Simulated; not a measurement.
Polymorphs of Ba3Cd

The calculation used an electronic-structure code, DFT PBE, scalar-relativistic, plane waves, PAW. Settings: cutoff 420 eV, Γ-centred meshes spaced at most about 0.3 Å⁻¹, and about 0.25 Å⁻¹ or finer for metals (2π included), Gaussian smearing. No spin polarisation.

Energies over the elements count from the elements' standard structures at the same level, with no fitted energy shifts.

These are static total energies at zero pressure. Larger cells and other orderings weren't all tried, so the list isn't exhaustive. The k mesh leaves some 4 meV/atom of noise in the energy of each metallic cell.

Invented guesses were relaxed alike, and ends that match in structure were merged. ΔE counts from the first row. Coordination counts all near atoms (those within 1.25 times the shortest distance at each site; a plus sign parts nearer from farther groups). The ends were matched against large subsets of the Crystallography Open Database and the Materials Project, so a missing match doesn't prove that a structure is unreported.

| # | reached from | type and space group | atoms | Å³/atom | coordination | ΔE (meV/atom) | gap on mesh (eV) | in databases |
| --- | --- | --- | --- | --- | --- | --- | --- | --- |
| 1 | Cu3Au (L1_2) type (Pm-3m) | Cu3Au (L1_2), Pm-3m (No. 221) | 4 | 47.4 | Ba 12, Cd 12 | 0 | 0.00 | no match |
| 2 | ordered superstructure of bcc | BiF3 (D0_3), Fm-3m (No. 225) | 4 | 45.5 | Ba 8+6, Cd 8+6 | 20 | 0.00 | no match |
| 3 | A15 type (Pm-3n) | A15, Pm-3n (No. 223) | 8 | 47.5 | Ba 2+12, Cd 12 | 29 | 0.00 | no match |

The lowest: Space group Pm-3m (No. 221), cubic, a = 5.745 Å. Ba is surrounded by 4 Cd at 4.06 Å and 8 Ba at 4.06 Å; around Cd lie 12 Ba at 4.06 Å. Its energy over the elements is −0.03 eV/atom. It lies below the elements, which doesn't yet make it stable against other compounds or structures. An observed structure of this formula, if there is one, may be missing.

```cif
data_structure
_symmetry_space_group_name_H-M 'P 1'
_symmetry_Int_Tables_number 1
_cell_length_a 5.7445
_cell_length_b 5.7445
_cell_length_c 5.7445
_cell_angle_alpha 90.000
_cell_angle_beta 90.000
_cell_angle_gamma 90.000
_cell_volume 189.57
loop_
_atom_site_label
_atom_site_type_symbol
_atom_site_fract_x
_atom_site_fract_y
_atom_site_fract_z
_atom_site_occupancy
Ba1 Ba 0.00000 0.50000 0.50000 1
Ba2 Ba 0.50000 0.00000 0.50000 1
Ba3 Ba 0.50000 0.50000 0.00000 1
Cd1 Cd 0.00000 0.00000 0.00000 1
```

The second: Space group Fm-3m (No. 225), cubic, a = 8.998 Å. Around Ba on a site of symmetry -43m lie 4 Ba at 3.90 Å, 4 Cd at 3.90 Å and 6 Ba at 4.50 Å; around Ba on a site of symmetry m-3m lie 8 Ba at 3.90 Å and 6 Cd at 4.50 Å; Cd is surrounded by 8 Ba at 3.90 Å and 6 Ba at 4.50 Å. Counting all near atoms, the first has Ba 12, Cd 12 and the second has Ba 8+6, Cd 8+6. Cells relaxed within their symmetry can be saddle points. Some types were kept out of the candidates beforehand, so the set may lack a known form.
